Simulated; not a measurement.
## Thickness series of a HfN/AlN/HfN junction

Wanted: T(E), the conductance and its decay constant for HfN/AlN/HfN. Both electrodes are HfN rock salt(111); the barrier is AlN wurtzite(0001) (whole bilayers). In the first transport cell, after relaxation, the nearest pair of electrode and barrier is Hf–N at 2.46 Å, at a slant, at the lower face and Hf–Al at 3.02 Å, at a slant, at the upper one. All share a net of side 3.203 Å, which strains the lower electrode by +0.0 % and the barrier by +2.3 %, against typed lattice constants near PBE's. The first steps treat the bulk electrodes alone.

Calculated with an electronic-structure code; PBE DFT, plane waves, PAW files, in the first sound run; inputs show where later runs differ.

## 1. The starting structure

Symmetry: Fm-3m, No. 225, cubic system. The conventional cell has a = 4.530 Å, b = 4.530 Å, c = 4.530 Å, α = 90.00°, β = 90.00°, γ = 90.00°. Hf has 6 N at 2.26 Å nearest. N has 6 Hf at 2.26 Å nearest. Farther neighbours and most contacts between anions are not listed.

As a file:

```cif
data_structure
_symmetry_space_group_name_H-M 'Fm-3m'
_symmetry_Int_Tables_number 225
_cell_length_a 4.5299
_cell_length_b 4.5299
_cell_length_c 4.5299
_cell_angle_alpha 90.000
_cell_angle_beta 90.000
_cell_angle_gamma 90.000
_cell_volume 92.95
loop_
_atom_site_label
_atom_site_type_symbol
_atom_site_symmetry_multiplicity
_atom_site_Wyckoff_symbol
_atom_site_fract_x
_atom_site_fract_y
_atom_site_fract_z
_atom_site_occupancy
Hf1 Hf 4 a 0.00000 0.00000 0.00000 1
N1 N 4 b 0.50000 0.00000 0.00000 1
```

## 2. The strained electrode

The electrode is held to the junction's net and relaxed along the normal; its spacing is used for the ideal lead layers.

input.yaml reads:

```yaml
crystal:
  lattice:
    - [3.203, 0.0, 0.0]
    - [-1.6015, 2.7738793683, 0.0]
    - [0.0, 0.0, 7.8465223168]
  atoms:
    - { symbol: Hf, position: [0.0, 0.0, 0.0] }
    - { symbol: "N", position: [0.3333333333, 0.6666666667, 0.1666666667] }
    - { symbol: Hf, position: [0.6666666667, 0.3333333333, 0.3333333333] }
    - { symbol: "N", position: [0.0, 0.0, 0.5] }
    - { symbol: Hf, position: [0.3333333333, 0.6666666667, 0.6666666667] }
    - { symbol: "N", position: [0.6666666667, 0.3333333333, 0.8333333333] }
kpoints:
  mp_grid: { grid: [12, 12, 4] }
scf:
  occupations: { method: fermi_dirac, width: 0.1 }
  max_iter: 150
hamiltonian:
  xc: pbe
relax:
  f_tol: 0.01
  max_steps: 40
  cell: { fix: [a, b, angles] }
```

The run is started by

```console
> dft run input.yaml --threads 4 --pin off --max-ram 12288MiB --backend cpu --events-out ev --progress --plain --runs-dir out
```

Numbers of over 12 decimals in the logs are rounded to 6 here.

Log:

```text
Engine: dft, aarch64-unknown-linux-gnu
Pseudopotentials: kind: paw
Pseudopotential: Hf, paw, valence charge 26, recommended cutoff 420 eV (normal), Hf.paw
Pseudopotential: N, paw, valence charge 5, recommended cutoff 420 eV (normal), N.paw
Functional definition: PBE
  parameter kappa = 0.804
  parameter beta = 0.066725
  exchange = pbe_x(kappa = kappa, mu = beta*pi^2/3)
  correlation = pbe_c(beta = beta)
Crystal: 6 atoms, lattice volume = 69.714 Å³
Basis set: ecut = 420 eV, 1359 PW (Γ), exchange–correlation on 48×48×108 points (8 copies of the dense FFT grid, shifted against one another)
Bands: 56, of which v1, the nominal top of the filled ones, is band 47 counted from 1 (46 counted from 0)
Symmetry: 36 space group operations
Space group: R-3m (ITA 166), of the structure as read, at distance tolerance 4.1e-5 Å
k-points: 69 of 576
Non-local potential: Hf, projectors of the file, l = 0: 3, l = 1: 2, l = 2: 2, l = 3: 3
Non-local potential: N, projectors of the file, l = 0: 2, l = 1: 2, l = 2: 1
PAW form: soft (Blöchl's): semilocal exchange-correlation on the pseudo side does not see the compensation charge
PAW one-centre angular grid: Hf, 590 points (default); XC on 64 Gauss nodes
PAW one-centre angular grid: N, 110 points (default); XC on 64 Gauss nodes
Initial density: superposition of atomic densities (neutral atoms: chi_scale 0, normalization atom), corrected by the library's trained network
Initial wavefunctions: pseudopotential atomic-orbital guess
Functional: x = pbe(κ = 0.804, μ = 0.219515), c = pbe(β = 0.066725)
SCF iter   1: F=—  HF=-48326.097346 eV  |F-HF|=—  |Δ(HF+E_count)|=         —  Δρ=5.60e-3  dr2=2.67e-2  ethr=1.77e-3  ⟨swp⟩=5.0  Hψ=11529  notcnv=0  defer=2
preconditioner: auto → Kerker (q_TF=auto, 2.863 Å⁻¹)  [metal: Δε(μ)=0.061 eV  Ē_g=18.093 eV  σ=0.100 eV  W_gap=0.15  n_scr=36 (ndim 8)  ℏωp=41.5 eV  f_vac=0.000  D(μ)=1.77/eV (n_scr^D=4)]
SCF iter   2: F=—  HF=-48326.090881 eV  |F-HF|=—  |Δ(HF+E_count)|=   6.47e-3  Δρ=1.36e-3  dr2=1.26e-3  ethr=2.87e-5  ⟨swp⟩=2.0  Hψ=6730  notcnv=0  defer=4
SCF iter   3: F=—  HF=-48326.090477 eV  |F-HF|=—  |Δ(HF+E_count)|=   4.04e-4  Δρ=7.57e-4  dr2=2.67e-4  ethr=1.35e-6  ⟨swp⟩=2.0  Hψ=6007  notcnv=0  defer=4
SCF iter   4: F=—  HF=-48326.090437 eV  |F-HF|=—  |Δ(HF+E_count)|=   4.02e-5  Δρ=3.44e-4  dr2=3.47e-5  ethr=2.87e-7  ⟨swp⟩=2.0  Hψ=6993  notcnv=0  defer=4
SCF iter   5: F=—  HF=-48326.090449 eV  |F-HF|=—  |Δ(HF+E_count)|=   1.24e-5  Δρ=7.11e-5  dr2=1.51e-6  ethr=3.74e-8  ⟨swp⟩=2.7  Hψ=6398  notcnv=0  defer=4
SCF iter   6: F=—  HF=-48326.090448 eV  |F-HF|=—  |Δ(HF+E_count)|=   5.12e-7  Δρ=1.27e-5  dr2=7.34e-8  ethr=1.08e-10  ⟨swp⟩=4.8  Hψ=19945  notcnv=0
SCF iter   7: F=-48326.090448 eV  HF=-48326.090448 eV  |F-HF|=3.89e-9  |Δ(HF+E_count)|=   4.18e-9  Δρ=3.21e-6  dr2=5.45e-9  ethr=7.89e-11  ⟨swp⟩=4.7  Hψ=14345  notcnv=0
SCF 1 converged in 7 iterations: F = -48326.090448 eV  dr2 = 5.45e-9
  greatest PAW one-centre occupation: 0.998 electrons in one spin orbital (limit 2), on the Hf atom at site 4 (counted from 0), in its partial waves of l = 0
relax step   1: F+E_penalty+E_count = -48326.09044843 eV  Δ(F+E_penalty+E_count) = +0.000e0 eV  max|allowed force component| = 7.028e-27 eV/Å  Δτ_max = 0.0000 Å  P = +3.244 GPa  Ω = 69.714 Å³  fix = [a, b, alpha, beta, gamma]  reactions: a +3.266, b +3.266 GPa  (7 SCF iters, dr2 threshold 1.00e-7 eV, accepted)
Crystal: 6 atoms, lattice volume = 70.656 Å³
Basis set: ecut = 420 eV, 1371 PW (Γ), exchange–correlation on 48×48×108 points (8 copies of the dense FFT grid, shifted against one another)
Initial density: handed on by an earlier stage of this run
Initial wavefunctions: those handed on with the density
iter 1 solved again at ethr=3.26e-6 eV; its pass at ethr=3.10e-3 eV (dr2=3.03e-3 eV) is discarded
SCF iter   1: F=—  HF=-48326.090008 eV  |F-HF|=—  |Δ(HF+E_count)|=         —  Δρ=2.14e-3  dr2=3.02e-3  ethr=3.26e-6  ⟨swp⟩=1.8  Hψ=17862  notcnv=0
preconditioner: auto → Kerker (q_TF=auto, 2.856 Å⁻¹)  [metal: Δε(μ)=0.032 eV  Ē_g=18.073 eV  σ=0.100 eV  W_gap=0.08  n_scr=36 (ndim 8)  ℏωp=41.2 eV  f_vac=0.000  D(μ)=1.79/eV (n_scr^D=4)]
SCF iter   2: F=—  HF=-48326.089359 eV  |F-HF|=—  |Δ(HF+E_count)|=   6.49e-4  Δρ=7.97e-4  dr2=3.95e-4  ethr=3.25e-6  ⟨swp⟩=2.0  Hψ=6162  notcnv=0
SCF iter   3: F=—  HF=-48326.089292 eV  |F-HF|=—  |Δ(HF+E_count)|=   6.68e-5  Δρ=3.88e-4  dr2=1.10e-4  ethr=4.25e-7  ⟨swp⟩=2.4  Hψ=6411  notcnv=0
SCF iter   4: F=—  HF=-48326.089282 eV  |F-HF|=—  |Δ(HF+E_count)|=   1.04e-5  Δρ=1.79e-4  dr2=2.13e-5  ethr=1.18e-7  ⟨swp⟩=2.0  Hψ=7070  notcnv=0
SCF iter   5: F=—  HF=-48326.089257 eV  |F-HF|=—  |Δ(HF+E_count)|=   2.49e-5  Δρ=6.34e-5  dr2=1.56e-6  ethr=2.29e-8  ⟨swp⟩=2.0  Hψ=7086  notcnv=0
SCF iter   6: F=-48326.089257 eV  HF=-48326.089258 eV  |F-HF|=2.47e-7  |Δ(HF+E_count)|=   1.05e-6  Δρ=1.74e-5  dr2=1.81e-7  ethr=6.45e-10  ⟨swp⟩=4.9  Hψ=14951  notcnv=0
SCF 2 converged in 6 iterations: F = -48326.089257 eV  dr2 = 1.81e-7
relax step   2: F+E_penalty+E_count = -48326.08925747 eV  Δ(F+E_penalty+E_count) = +1.191e-3 eV  max|allowed force component| = 5.210e-27 eV/Å  Δτ_max = 0.0000 Å  P = -0.407 GPa  Ω = 70.656 Å³  energy of the carried Pulay correction = -2.863e-3 eV  fix = [a, b, alpha, beta, gamma]  reactions: a +0.673, b +0.673 GPa  (6 SCF iters, dr2 threshold 6.00e-7 eV, accepted)
Crystal: 6 atoms, lattice volume = 70.237 Å³
iter 1 solved again at ethr=6.30e-7 eV; its pass at ethr=3.10e-3 eV (dr2=5.86e-4 eV) is discarded
SCF iter   1: F=—  HF=-48326.094069 eV  |F-HF|=—  |Δ(HF+E_count)|=         —  Δρ=9.38e-4  dr2=5.61e-4  ethr=6.30e-7  ⟨swp⟩=2.3  Hψ=16923  notcnv=0
preconditioner: auto → Kerker (q_TF=auto, 2.859 Å⁻¹)  [metal: Δε(μ)=0.037 eV  Ē_g=18.084 eV  σ=0.100 eV  W_gap=0.09  n_scr=36 (ndim 8)  ℏωp=41.3 eV  f_vac=0.000  D(μ)=1.79/eV (n_scr^D=4)]
SCF iter   2: F=—  HF=-48326.093981 eV  |F-HF|=—  |Δ(HF+E_count)|=   8.79e-5  Δρ=3.51e-4  dr2=7.35e-5  ethr=6.03e-7  ⟨swp⟩=2.0  Hψ=6164  notcnv=0
SCF iter   3: F=—  HF=-48326.093969 eV  |F-HF|=—  |Δ(HF+E_count)|=   1.17e-5  Δρ=1.70e-4  dr2=2.03e-5  ethr=7.90e-8  ⟨swp⟩=2.4  Hψ=6499  notcnv=0
SCF iter   4: F=—  HF=-48326.093967 eV  |F-HF|=—  |Δ(HF+E_count)|=   1.93e-6  Δρ=7.74e-5  dr2=3.92e-6  ethr=2.18e-8  ⟨swp⟩=2.0  Hψ=7059  notcnv=0
SCF iter   5: F=-48326.093963 eV  HF=-48326.093962 eV  |F-HF|=7.73e-8  |Δ(HF+E_count)|=   4.60e-6  Δρ=2.73e-5  dr2=2.94e-7  ethr=6.45e-10  ⟨swp⟩=3.8  Hψ=18112  notcnv=0
SCF 3 converged in 5 iterations: F = -48326.093963 eV  dr2 = 2.94e-7
relax step   3: F+E_penalty+E_count = -48326.09396251 eV  Δ(F+E_penalty+E_count) = -4.705e-3 eV  max|allowed force component| = 2.787e-26 eV/Å  Δτ_max = 0.0000 Å  P = +1.185 GPa  Ω = 70.237 Å³  energy of the carried Pulay correction = -1.594e-3 eV  fix = [a, b, alpha, beta, gamma]  reactions: a +1.801, b +1.801 GPa  (5 SCF iters, dr2 threshold 6.00e-7 eV, accepted)
Initial wavefunctions: pseudopotential atomic-orbital guess (no wavefunctions were taken with the density)
iter 1 solved again at ethr=1.52e-8 eV; its pass at ethr=3.10e-3 eV (dr2=1.41e-5 eV) is discarded
SCF iter   1: F=—  HF=-48326.095630 eV  |F-HF|=—  |Δ(HF+E_count)|=         —  Δρ=5.87e-5  dr2=6.05e-7  ethr=1.52e-8  ⟨swp⟩=4.1  Hψ=24821  notcnv=0
preconditioner: auto → Kerker (q_TF=auto, 2.859 Å⁻¹)  [metal: Δε(μ)=0.033 eV  Ē_g=18.087 eV  σ=0.100 eV  W_gap=0.08  n_scr=36 (ndim 8)  ℏωp=41.3 eV  f_vac=0.000  D(μ)=1.78/eV (n_scr^D=4)]
SCF iter   2: F=—  HF=-48326.095663 eV  |F-HF|=—  |Δ(HF+E_count)|=   3.34e-5  Δρ=3.25e-5  dr2=2.45e-7  ethr=6.51e-10  ⟨swp⟩=2.2  Hψ=6812  notcnv=0
SCF iter   3: F=—  HF=-48326.095664 eV  |F-HF|=—  |Δ(HF+E_count)|=   2.19e-7  Δρ=1.61e-5  dr2=7.17e-8  ethr=2.63e-10  ⟨swp⟩=2.0  Hψ=7078  notcnv=0
SCF iter   4: F=—  HF=-48326.095664 eV  |F-HF|=—  |Δ(HF+E_count)|=   7.95e-8  Δρ=3.35e-6  dr2=8.35e-9  ethr=7.71e-11  ⟨swp⟩=2.1  Hψ=7115  notcnv=0
SCF iter   5: F=—  HF=-48326.095664 eV  |F-HF|=—  |Δ(HF+E_count)|=   4.01e-9  Δρ=1.82e-6  dr2=1.77e-9  ethr=8.98e-12  ⟨swp⟩=2.1  Hψ=6779  notcnv=0
SCF iter   6: F=—  HF=-48326.095664 eV  |F-HF|=—  |Δ(HF+E_count)|=  2.47e-10  Δρ=5.18e-7  dr2=2.12e-10  ethr=1.90e-12  ⟨swp⟩=2.1  Hψ=7076  notcnv=0
SCF iter   7: F=-48326.095664 eV  HF=-48326.095664 eV  |F-HF|=0.00e0  |Δ(HF+E_count)|=  8.73e-11  Δρ=1.05e-7  dr2=6.61e-12  ethr=1.00e-12  ⟨swp⟩=5.5  Hψ=17017  notcnv=0
SCF 4 converged in 7 iterations: F = -48326.095664 eV  dr2 = 6.61e-12
relax step   4: F+E_penalty+E_count = -48326.09566360 eV  Δ(F+E_penalty+E_count) = -1.701e-3 eV  max|allowed force component| = 9.379e-29 eV/Å  Δτ_max = 0.0000 Å  P = +1.214 GPa  Ω = 70.237 Å³  fix = [a, b, alpha, beta, gamma]  reactions: a +1.816, b +1.816 GPa  stress off target by 1.09e-2 GPa on what of the cell is left free  SCF on the basis re-selected at this cell (its energy is not comparable with the rows above)  (7 SCF iters)
basis re-selected at this cell: Δ(F+E_penalty+E_count) = -1.701e-3 eV, ΔP = +0.030 GPa vs the last step (what re-selecting the basis moved, of the pressure what is left beyond the Pulay correction that the steps carried, after the strain that the cell walked since its last selection, with what the two solves' SCF thresholds leave and, on support functions, any second-order correction that the steps lacked; it is no m [...]
SCF converged after 7 iterations
Free energy (F): -48326.095664 eV
Harris-Foulkes:  -48326.095664 eV  (|F-HF|=0.00e0)
Internal energy: -48326.037103 eV  (E = F + TS)
E sigma→0 (E₀):  -48326.066383 eV
Entropy (-TS):   -0.058561 eV (-9.760 meV/atom)
Fermi energy:    23.513594 eV
--- Per-component energies (eV) ---
  E_band       = 510.350277
  E_kinetic    = 1668.337059
  E_local      = -14289.292155  (includes V_loc(G=0)·N_el)
  E_nonlocal   = -3595.723366
  E_hartree    = 6773.080434
  E_xc         = -1084.403511
  E_vxc        = -1033.847484  (∫ρ·V_xc dr)
  E_paw        = -21163.563914  (= ΣΔE_a)
  E_vpaw       = 4214.715252  (= ΣTr[D̂ρ^β])
  E_aug_tail   = 0.000290  (compensation charges beyond the density's cutoff)
  E_ewald      = -16634.471940
  E_smearing   = -0.058561  (= −TS)
  E_closure    = -0.000000  (closes the sum)
  Σ components = -48326.095664   (vs F -48326.095664, Δ=0.00e0)
--- Forces (eV/Å), atoms counted from 1 ---
  atom   1  Hf     0.00000000     0.00000000     0.00000000
  atom   2  N      0.00000000     0.00000000     0.00000000
  atom   3  Hf     0.00000000     0.00000000     0.00000000
  atom   4  N      0.00000000     0.00000000     0.00000000
  atom   5  Hf     0.00000000     0.00000000     0.00000000
  atom   6  N     -0.00000000    -0.00000000    -0.00000000
  max |Σ_I F_I| component: 3.05e-29 eV/Å
--- Stress (GPa, compression-positive) ---
        1.815693       0.000000      -0.000000
        0.000000       1.815693       0.000000
        0.000000       0.000000       0.010892
  P = ⅓ Tr σ = 1.2141 GPa (12.141 kbar)
--- Relaxed structure (3 steps of the walk, 3 accepted, 1 SCFs on fresh bases) ---
  F+E_penalty+E_count = -48326.09566360 eV   max|allowed force component| = 9.379e-29 eV/Å   (the final SCF, on the basis selected at the relaxed cell)
  cell:  # Å, volume = 70.2369 Å³
    - [3.203000, 0, 0]
    - [-1.601500, 2.773879, 0]
    - [0, 0, 7.905348]
  atoms:
    - { symbol: Hf, position: [0, 0, 0] }
    - { symbol: N, position: [0.333333, 0.666667, 0.166667] }
    - { symbol: Hf, position: [0.666667, 0.333333, 0.333333] }
    - { symbol: N, position: [0, 0, 0.5] }
    - { symbol: Hf, position: [0.333333, 0.666667, 0.666667] }
    - { symbol: N, position: [0.666667, 0.333333, 0.833333] }
```

Wall time 11 s (4 threads of Arm Neoverse V2, shared host); peak memory 0.54 GiB.

This run has no spin polarisation although its electron count is odd.

The steps of the relaxation:

| step | energy less that of the first step (eV) | largest force component (eV/Å) | pressure (GPa) | volume (Å³) |
| --- | --- | --- | --- | --- |
| 1 | 0.0000 | 0.0000 | 3.24 | 69.71 |
| 2 | 0.0012 | 0.0000 | -0.41 | 70.66 |
| 3 | -0.0035 | 0.0000 | 1.18 | 70.24 |
| 4* | -0.0052 | 0.0000 | 1.21 | 70.24 |

Relaxation steps marked * repeat the geometry before them on a plane-wave basis chosen anew for their cell, so energy and pressure can jump there.

Forces are held to the 36 operations that the run works with; a distortion that breaks them can't arise in this run.

| cell as run | before | after | change |
| --- | --- | --- | --- |
| a (Å) | 3.203 | 3.203 | -0.0 % |
| b (Å) | 3.203 | 3.203 | -0.0 % |
| c (Å) | 7.847 | 7.905 | +0.7 % |
| volume (Å³/atom) | 11.62 | 11.71 | +0.7 % |

Final coordinates:

```xyz
6
Lattice="3.2030 0.0000 0.0000 -1.6015 2.7739 0.0000 0.0000 0.0000 7.9053" Properties=species:S:1:pos:R:3 pbc="T T T"
Hf    0.0000    0.0000    0.0000
N     0.0000    1.8493    1.3176
Hf    1.6015    0.9246    2.6351
N     0.0000    0.0000    3.9527
Hf    0.0000    1.8493    5.2702
N     1.6015    0.9246    6.5878
```

Numbers from this step:

```yaml
free_energy: -48326.0957 eV
fermi_energy: 23.51 eV
pressure: 1.214 GPa
```

(Part 1 of 6 ends here.)

[Logs are printed without paths, hosts, clocks, repeated set-up lines and the standing remarks that a program may print on its own settings, such as how far it seeks lower states.]

[Hosts, paths, dates, database ids (printed as entryN), source tags and the programs' standing remarks are cut or masked in the printed files.]
